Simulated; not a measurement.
# Calculated 17O NMR of the central transition for SiO2

Cell: an entry of the Crystallography Open Database (COD) whose atoms were relaxed with PBE, the cell held.

Space group P3_121 (No. 152); a = 4.7750, c = 5.3046 Å, γ = 120.00°.

| site | Wyckoff | site symmetry | x | y | z |
| --- | --- | --- | --- | --- | --- |
| Si | 3b | .2. | 0.4551 | 0.0000 | 0.8333 |
| O | 6c | 1 | 0.4031 | 0.2910 | 0.7335 |

One atom of each set is listed.

All values are calculated (DFT, PBEsol, plane waves and PAW, scalar-relativistic, 420 eV cutoff, Γ-centred 7×7×6 k-points, Fermi–Dirac smearing 0.02 eV), not measured.

17O has I = 5/2 and Q = -25.58 mb (Pyykkö 2018); at 23.5 T its Larmor frequency is ν₀ = 135.7 MHz. Only the quadrupole interaction is simulated: positions count from each site's isotropic chemical shift, and J coupling is left out, as are shift anisotropy and dipolar coupling, which fast spinning averages.

Simulated pattern of one O site (fast magic-angle spinning, Gaussian broadening 0.1 kHz):

| offset (kHz) | height |
| --- | --- |
| -3.299 | 0 |
| -3.215 | 0 |
| -3.130 | 5 |
| -3.045 | 8 |
| -2.961 | 8 |
| -2.876 | 8 |
| -2.792 | 9 |
| -2.707 | 9 |
| -2.622 | 9 |
| -2.538 | 9 |
| -2.453 | 10 |
| -2.369 | 11 |
| -2.284 | 25 |
| -2.199 | 37 |
| -2.115 | 40 |
| -2.030 | 44 |
| -1.946 | 51 |
| -1.861 | 66 |
| -1.776 | 97 |
| -1.692 | 89 |
| -1.607 | 72 |
| -1.523 | 66 |
| -1.438 | 63 |
| -1.353 | 62 |
| -1.269 | 62 |
| -1.184 | 63 |
| -1.100 | 65 |
| -1.015 | 69 |
| -0.931 | 77 |
| -0.846 | 95 |
| -0.761 | 100 |
| -0.677 | 79 |
| -0.592 | 68 |
| -0.508 | 61 |
| -0.423 | 56 |
| -0.338 | 53 |
| -0.254 | 45 |
| -0.169 | 16 |
| -0.085 | 1 |
| 0.000 | 0 |

Q: Which |C_Q| and η does the pattern imply?

A: The pattern spans 2.95 kHz before broadening and its centre of gravity is at -1.28 kHz, which fixes P_Q; the places of the horns and steps fix η. That gives P_Q = 5.38 MHz, |C_Q| = 5.28 MHz and η = 0.34. The sign of C_Q can't be read from the pattern.

At O V_zz runs parallel to the line that joins its two neighbours (within 1°).

The cell is 7 % smaller than that of α-quartz at ambient conditions, so the entry probably stands for a crystal under pressure.

Time and hardware: the run behind this (9 atoms in its input) took 3.4 s on 4 threads of Intel Xeon Platinum 8488C (Sapphire Rapids), with a peak memory of 0.49 GiB. Command: `dft run input.yaml --threads 4 --pin off --max-ram 8192MiB --backend cpu --events-out ev --progress --plain --runs-dir out`. The host was shared, and the program was a development build.
